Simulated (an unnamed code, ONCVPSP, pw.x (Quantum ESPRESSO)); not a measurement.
# Equation-of-state test of one ONCV potential (carbon (C))

ONCVPSP 4.0.1.1 (patched build) input, shortened (lines: element, Z, core and valence counts, functional; n l f; lmax; l rc ep ncon nbas qcut; lloc lpopt rc5 dvloc0; l nproj debl; icmod fcfact rcfact), PBE, scalar-relativistic:

```
  C 6.00    1    2        4      upf
    1    0    2.00
    2    0    2.00
    2    1    1.00
    2
    0    1.10    0.00    4    8    7.00
    1    3.00    0.00    5    9    5.30
    2    2.60    0.05    4    7    3.10
    4    5    1.10    0.00
    0    1    1.00
    1    2    2.80
    2    1    2.30
    0    0.00    0.00
```

Crystal test: diamond C in pw.x 7.5, no spin, 13³ k-points, Fermi–Dirac smearing 0.01 Ry, cutoffs 75/300 Ry. The reference is all-electron LAPW (unnamed code) with the same functional, mesh and smearing; V0 and B0 come from Birch–Murnaghan fits to the pressures at five volumes. Errors are pseudo minus all-electron; Δ is the rms difference of the E(V) curves that follow from these fits, minima aligned, over ±6 % about the mean V0. Mesh and smearing are coarse, so the numbers serve the comparison and aren't converged zero-temperature values; the lattice is a test structure that the element need not adopt.

| V (Å³/atom) | P all-electron (GPa) | P pseudo (GPa) |
| --- | --- | --- |
| 5.386 | 26.82 | -207.76 |
| 5.527 | 13.67 | -207.08 |
| 5.669 | 1.97 | -205.74 |
| 5.811 | -8.43 | -203.83 |
| 5.952 | -17.68 | -201.43 |

All-electron: a0 = 3.572 Å (V0 = 5.69 Å³/atom), B0 = 433.5 GPa.

Pseudopotential: converged, but broken (pressure over 100 GPa off). The pressure does not cross zero within the volumes sampled, so no fit is given. The largest radius (3.00 bohr) exceeds half the bond length (1.46 bohr), so the spheres overlap, which is one possible source of error among others. The generator flags a localised state at positive energy (d at 44 eV). The pseudo pressure rises with volume over the whole range, a mechanical instability. A pressure error of this size marks a broken potential; the numbers have no physical meaning.

At the middle volume, how do free energy and pressure move when the wave cutoff is lowered (ecutrho kept at four times it)?

```csv
cutoff (Ry),shift of F (meV/atom),shift of P (GPa)
34,+125.1,-10.96
45,+22.6,-3.70
60,+1.3,+0.13
```

The run at the middle volume (84 k-points, 7 iterations) took about 7.7 s on one core of a shared host (Neoverse-V2, 192 threads, 1485 GiB, load 22).
